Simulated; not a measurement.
MgBrI, SrBrI, BaBrI: one prototype (Janus 1T monolayer), with Mg, Sr, Ba on the same site. Each was relaxed with r2SCAN in a plane-wave code, and the gaps are read on those cells (d direct, i indirect). All cells are non-magnetic, without nuclear motion, and some may be hypothetical.

```
compound  a (Å)   gap, PBE (eV)  gap, r2SCAN (eV)  gap, PBE+SOC (eV)
   MgBrI  4.038      3.59 d (Γ)        4.35 d (Γ)         3.23 d (Γ)
   SrBrI  4.681      4.49 d (Γ)    5.04 i (Γ → M)         4.18 d (Γ)
   BaBrI  5.050  4.53 i (Γ → M)    5.01 i (Γ → M)     4.23 i (Γ → M)
```

From MgBrI to SrBrI, a changes by +0.644 Å and the r2SCAN gap by +0.69 eV. From SrBrI to BaBrI, a changes by +0.369 Å and the r2SCAN gap by -0.03 eV.

Only the levels marked +SOC include spin-orbit coupling.

For some runs the program warns that the potential is rough where the density is thin, which bears on the empty states there.

Run times: 15 timed runs behind this (inputs of 3 atoms) took 7.9 to 60 s of wall time each (median 27 s), on 4 threads of various AMD EPYC and Arm Neoverse processors. The hosts were shared, so the times are rough. The program was a development build.
